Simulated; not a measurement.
All numbers below come from DFT PBE, scalar-relativistic, plane waves, PAW. Settings: cutoff 420 eV, Γ-centred meshes spaced at most about 0.3 Å⁻¹, and about 0.25 Å⁻¹ or finer for metals (2π included), Gaussian smearing. No spin polarisation.

Temperature and zero-point effects are left out.

Compare these two cells of BeCd₂Se₃, each relaxed at this level.

A.

Space group P-4m2 (No. 115). a = 5.265 Å, b = 5.265 Å, c = 5.171 Å, α = 90.00°, β = 90.00°, γ = 90.00°
| atom | site | symmetry | x | y | z |
| --- | --- | --- | --- | --- | --- |
| Be | 1d | -4m2 | 0.0000 | 0.0000 | 0.5000 |
| Cd | 2g | 2mm. | 0.0000 | 0.5000 | 0.2442 |
| Se | 1b | -4m2 | 0.5000 | 0.5000 | 0.0000 |
| Se | 1a | -4m2 | 0.0000 | 0.0000 | 0.0000 |
| Se | 1c | -4m2 | 0.5000 | 0.5000 | 0.5000 |

B.

Space group P4mm (No. 99). a = 4.471 Å, b = 4.471 Å, c = 6.735 Å, α = 90.00°, β = 90.00°, γ = 90.00°
| atom | site | symmetry | x | y | z |
| --- | --- | --- | --- | --- | --- |
| Be | 1a | 4mm | 0.0000 | 0.0000 | 0.6322 |
| Cd | 1b | 4mm | 0.5000 | 0.5000 | 0.0289 |
| Cd | 1b | 4mm | 0.5000 | 0.5000 | 0.4398 |
| Se | 1a | 4mm | 0.0000 | 0.0000 | 0.3082 |
| Se | 2c | 2mm. | 0.5000 | 0.0000 | 0.7679 |

Problem. Which form is favoured at zero pressure, and by what margin per atom?

Solution. B is lower, by 0.31 eV/atom. A has space group P-4m2 (No. 115), 23.9 Å³/atom and no gap on its mesh; B has space group P4mm (No. 99), 22.4 Å³/atom and no gap. Counting Se atoms around Be and Cd (those within 1.25 times the shortest such distance or 1.15 times the sum of covalent radii; a plus sign parts nearer from farther groups; the shortest distance is added where it is long for a bond; a slash parts the counts of unlike sites), A has Be 2 from 2.6 Å, Cd 6 and B has Be 1+4, Cd 4/8 from 3.1 Å. A holds Se–Se chains (shortest 2.59 Å); in B the shortest Se–Se distance is 3.16 Å. The denser one is the lower, and pressure would at first widen the difference. Both come from invented guesses.

Cells relaxed within their symmetry can be saddle points.
